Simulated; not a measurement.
# One slab under several functionals: bcc Nb (100), 5 layers

All-electron LAPW, scalar-relativistic, no spin–orbit coupling; no spin polarisation. Each functional has its own bulk lattice constant and relaxed 1×1 slab, with 16 to 20 Å of vacuum and a dipole correction.

```csv
functional,area (Å²),γ (J/m²),Φ (eV),Δd12 (%)
LDA,10.55,?,3.89,-14.2
PBEsol,10.71,2.58,3.69,-14.3
r²SCAN,10.92,2.43,?,-14.5
```

Question: Fill in "γ (J/m²)" for the row "LDA".

Answer: 2.71.

Question: Fill in "Φ (eV)" for the row "r²SCAN".

Answer: 3.55.

Time and hardware: 9 timed runs behind this took 3.4 s to 3.3 min of wall time each (median 74 s), on 2 threads of Arm Neoverse V1 or Intel Xeon 6975P-C (Granite Rapids). Shared hosts; development build.
